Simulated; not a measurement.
Two states of CrF$_{3}$

```yaml
crystal:
  lattice:
    - [0.00000, 3.91410, 3.91410]
    - [3.91410, 0.00000, 3.91410]
    - [3.91410, 3.91410, 0.00000]
  atoms:
    - { symbol: Cr, position: [0.00000, 0.00000, 0.00000] }
    - { symbol: Cr, position: [0.50000, 0.50000, 0.50000] }
    - { symbol: F, position: [0.75000, 0.25000, 0.25000] }
    - { symbol: F, position: [0.25000, 0.75000, 0.75000] }
    - { symbol: F, position: [0.25000, 0.75000, 0.25000] }
    - { symbol: F, position: [0.75000, 0.25000, 0.75000] }
    - { symbol: F, position: [0.25000, 0.25000, 0.75000] }
    - { symbol: F, position: [0.75000, 0.75000, 0.25000] }
```

The numbers come from plane-wave PAW DFT: r2SCAN, 500 eV, 4×4×4 Γ-centred k points, fermi-dirac occupations (width 0.1 eV). Nothing was relaxed.

State A: Cr1 up, Cr2 up (collinear spin). State B: Cr1 up, Cr2 down (collinear spin).

Task: Which state is lower, and how do they differ?

Result: State B is lower by 13.3 meV an atom at zero smearing.

```csv
state,free energy (meV/atom),largest moment in a small sphere (μB),net moment (μB/cell),gap on mesh (eV),pressure (GPa),largest force (eV/Å)
A,13.3,2.45,6.00,1.62,-8.6,0.00
B,0.0,2.44,0.00,2.58,-9.1,0.00
```

Origin: a known structure type with other elements, at an estimated volume, so it need not be a known compound.

Of two timed runs behind this (inputs of 8 atoms), the shorter took 67 s of wall time and the longer 71 s, on one thread (processor not recorded). The program was a development build.
